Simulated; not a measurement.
These are results of DFT PBE, scalar-relativistic, plane waves, PAW, not measurements. Each cell gets a short relaxation within its symmetry: 420 eV, a coarse mesh through Γ, smearing of 0.2 eV, at most 16 steps to 0.08 eV/Å and 0.8 GPa. No spin polarisation. Energies are free energies per atom, good to about 0.1 eV/atom between metallic cells, end volumes are rough, and groups of ends are read at 0.1 Å.

Two trial cells of Sc3S5, not yet relaxed:

A.

```cif
data_structure
_symmetry_space_group_name_H-M 'I4/mmm'
_symmetry_Int_Tables_number 139
_cell_length_a 7.1020
_cell_length_b 7.1020
_cell_length_c 9.1677
_cell_angle_alpha 90.000
_cell_angle_beta 90.000
_cell_angle_gamma 90.000
_cell_volume 462.41
loop_
_atom_site_label
_atom_site_type_symbol
_atom_site_symmetry_multiplicity
_atom_site_Wyckoff_symbol
_atom_site_fract_x
_atom_site_fract_y
_atom_site_fract_z
_atom_site_occupancy
Sc1 Sc 4 c 0.00000 0.50000 0.00000 1
Sc2 Sc 2 b 0.00000 0.00000 0.50000 1
S1 S 8 f 0.25000 0.25000 0.25000 1
S2 S 2 a 0.00000 0.00000 0.00000 1
```

B.

```cif
data_structure
_symmetry_space_group_name_H-M 'Im-3m'
_symmetry_Int_Tables_number 229
_cell_length_a 6.9467
_cell_length_b 6.9467
_cell_length_c 6.9467
_cell_angle_alpha 90.000
_cell_angle_beta 90.000
_cell_angle_gamma 90.000
_cell_volume 335.23
loop_
_atom_site_label
_atom_site_type_symbol
_atom_site_symmetry_multiplicity
_atom_site_Wyckoff_symbol
_atom_site_fract_x
_atom_site_fract_y
_atom_site_fract_z
_atom_site_occupancy
Sc1 Sc 6 b 0.50000 0.00000 0.00000 1
S1 S 2 a 0.00000 0.00000 0.00000 1
S2 S 8 c 0.25000 0.25000 0.75000 1
```

Question: Does the order of the two change on relaxation?

Answer: As given, B is lower by 0.95 eV/atom. Relaxed, both fall into the same structure. A goes from I4/mmm at 28.9 Å³/atom to Im-3m at 16.9 Å³/atom and gains 1.15 eV/atom. B goes from Im-3m at 21.0 Å³/atom to Im-3m at 16.9 Å³/atom and gains 0.20 eV/atom. The closest pair in A goes from Sc–S and S–S at 3.40 Å to Sc–S and S–S at 2.80 Å. The closest pair in B goes from Sc–S and S–S at 3.01 Å to Sc–S and S–S at 2.80 Å. At the end, in A: Sc is surrounded by 8 S at 2.80 Å, 2 S at 3.23 Å and 4 Sc at 3.23 Å; S on a site of symmetry -3m is surrounded by 2 S at 2.80 Å, 6 Sc at 2.80 Å and 6 S at 3.23 Å; around S on a site of symmetry m-3m lie 8 S at 2.80 Å and 6 Sc at 3.23 Å. The lowest end among all the guesses of this search lies 0.65 eV/atom under the better of the two.

Of two of the runs behind this (PBE cell relaxation; inputs of 8 atoms), the shorter needed 11 s of wall time and the longer 34 s, on one thread of Arm Neoverse V1. Launch command: `dft run input.yaml --threads 1 --pin off --max-ram 2560MiB --backend cpu --events-out ev --progress --plain --runs-dir out`. The hosts were shared, and the program was a development build.
